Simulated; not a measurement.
The calculation used DFT PBE, scalar-relativistic, plane waves, PAW. All cells share a 420 eV cutoff and Γ-centred k meshes spaced at most about 0.3 Å⁻¹ (about 0.25 or finer for metals, 2π included). No spin polarisation.

Each guess is relaxed in cell and atoms at zero pressure, on a coarse mesh first where it starts far from rest and then on a converged one. The steps can't lower the symmetry of the start, but it can rise. Energies are static (0 K, no zero-point motion).

Two unrelaxed guesses for HfGa₂SeS₂:

A.

```xyz
6
Lattice="4.4944 0.0000 0.0000 0.0000 4.4944 0.0000 0.0000 0.0000 5.7694" Properties=species:S:1:pos:R:3 pbc="T T T"
Hf    0.0000    0.0000    2.8847
Ga    2.2472    2.2472    1.6085
Ga    2.2472    2.2472    4.1609
Se    0.0000    0.0000    0.0000
S     0.0000    2.2472    0.0000
S     2.2472    0.0000    0.0000
```

B.

```xyz
6
Lattice="4.2671 0.0000 0.0000 0.0000 4.2671 0.0000 0.0000 0.0000 8.0366" Properties=species:S:1:pos:R:3 pbc="T T T"
Hf    0.0000    0.0000    0.0000
Ga    0.0000    0.0000    4.0183
Ga    2.1336    2.1336    0.0000
Se    2.1336    2.1336    4.0183
S     0.0000    2.1336    4.0183
S     2.1336    0.0000    4.0183
```

Question: Where do they end, and which end is lower?

Answer: A ends lower, by 95 meV/atom. A: P4/mmm at 19.4 Å³/atom → P4/mmm at 23.0 Å³/atom; B: P4/mmm at 24.4 Å³/atom → P4/mmm at 23.1 Å³/atom. Counting S or Se atoms around Ga and Hf (for each partner element, those within 1.25 times its shortest distance or 1.15 times the sum of covalent radii, where it is the nearest in units of that sum or under 1.3; the shortest distance is added where it is long for a bond; a slash parts the counts of unlike sites), the end of A has Hf 2, Ga 4 from 2.9 Å and the end of B has Hf 8 from 3.8 Å, Ga 2/4. End of A. Conventional cell: a = 5.174 Å, c = 5.165 Å. Around Hf lie 2 Se at 2.58 Å; Ga has 2 Ga at 2.56–2.60 Å and 4 S at 2.90 Å; around Se lie 2 Hf at 2.58 Å and 4 S at 2.59 Å; S is surrounded by 2 Se at 2.59 Å and 4 Ga at 2.90 Å. End of B. Conventional cell: a = 4.951 Å, c = 5.649 Å. Hf has 2 Ga at 2.82 Å; Ga on its first site has 4 S at 2.48 Å and 2 Hf at 2.82 Å; around Se lie 4 S at 2.48 Å and 2 Ga at 2.82 Å; around S lie 2 Ga at 2.48 Å and 2 Se at 2.48 Å; 1 more site not described.

Ends held by symmetry can be saddle points. Neither end is the lowest form computed: that has space group P-6m2 (No. 187) and lies 0.65 eV/atom below the better end. Even the lowest of the cells shown lies +0.43 eV/atom against the elements. These runs have no spin–orbit coupling, which can matter for Hf. Some types were kept out of the candidates beforehand, so the set may lack a known form.
